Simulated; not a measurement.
Method: DFT PBE, scalar-relativistic, plane waves, PAW. Settings: cutoff 420 eV, Γ-centred meshes spaced at most about 0.3 Å⁻¹, and about 0.25 Å⁻¹ or finer for metals (2π included), Gaussian smearing. No spin polarisation.

Each guess is relaxed in cell and atoms at zero pressure, on a coarse mesh first where it starts far from rest and then on a converged one. The steps can't lower the symmetry of the start, but it can rise. Energies are static (0 K, no zero-point motion).

Two unrelaxed guesses for Si₄GePt:

A.

```yaml
crystal:
  lattice:
    - [2.95300, 0.00000, 0.00000]
    - [-1.47650, 2.55738, 0.00000]
    - [0.00000, 0.00000, 11.78200]
  atoms:
    - { symbol: Si, position: [0.33333, 0.66667, 0.62596] }
    - { symbol: Si, position: [0.00000, 0.00000, 0.87812] }
    - { symbol: Si, position: [0.00000, 0.00000, 0.12188] }
    - { symbol: Si, position: [0.33333, 0.66667, 0.37404] }
    - { symbol: Ge, position: [0.66667, 0.33333, 0.50000] }
    - { symbol: Pt, position: [0.66667, 0.33333, 0.00000] }
```

B.

```yaml
crystal:
  lattice:
    - [3.60537, 0.00000, 0.00000]
    - [-1.80269, 3.12234, 0.00000]
    - [0.00000, 0.00000, 7.29318]
  atoms:
    - { symbol: Si, position: [0.33333, 0.66667, 0.76655] }
    - { symbol: Si, position: [0.33333, 0.66667, 0.23345] }
    - { symbol: Si, position: [0.66667, 0.33333, 0.76655] }
    - { symbol: Si, position: [0.66667, 0.33333, 0.23345] }
    - { symbol: Ge, position: [0.00000, 0.00000, 0.50000] }
    - { symbol: Pt, position: [0.00000, 0.00000, 0.00000] }
```

Question: Do they relax into the same structure? If not, which is lower?

Answer: No. A ends lower, by 229 meV/atom. A: P-6m2 at 14.8 Å³/atom → P-6m2 at 16.7 Å³/atom; B: P6/mmm at 13.7 Å³/atom → P6/mmm at 16.2 Å³/atom. The shortest distance is 2.51 Å (Si–Pt) in the end of A and 2.49 Å (Si–Si) in the end of B. The end of B holds Si–Si nets (shortest 2.49 Å); in the end of A the shortest Si–Si distance is 2.59 Å, near bonding range too. End of A. Conventional cell: a = 3.605 Å, c = 8.887 Å. Si on its first site has 3 Ge at 2.57 Å, 3 Si at 2.59 Å and 1 Si at 3.01 Å; around Ge lie 6 Si at 2.57 Å; around Pt lie 6 Si at 2.51 Å; 1 more site not described. End of B. Conventional cell: a = 4.312 Å, c = 6.053 Å. Si is surrounded by 4 Si at 2.49–2.61 Å, 3 Pt at 2.81 Å and 3 Ge at 3.03 Å; Ge has 2 Pt at 3.03 Å and 12 Si at 3.03 Å; Pt has 12 Si at 2.81 Å and 2 Ge at 3.03 Å.

Ends held by symmetry can be saddle points. Even the lowest of the cells shown lies +0.10 eV/atom against the elements. Spin–orbit coupling, which can matter for Pt, is left out. Some candidate types were left out of the draw beforehand, so a known form may be missing.
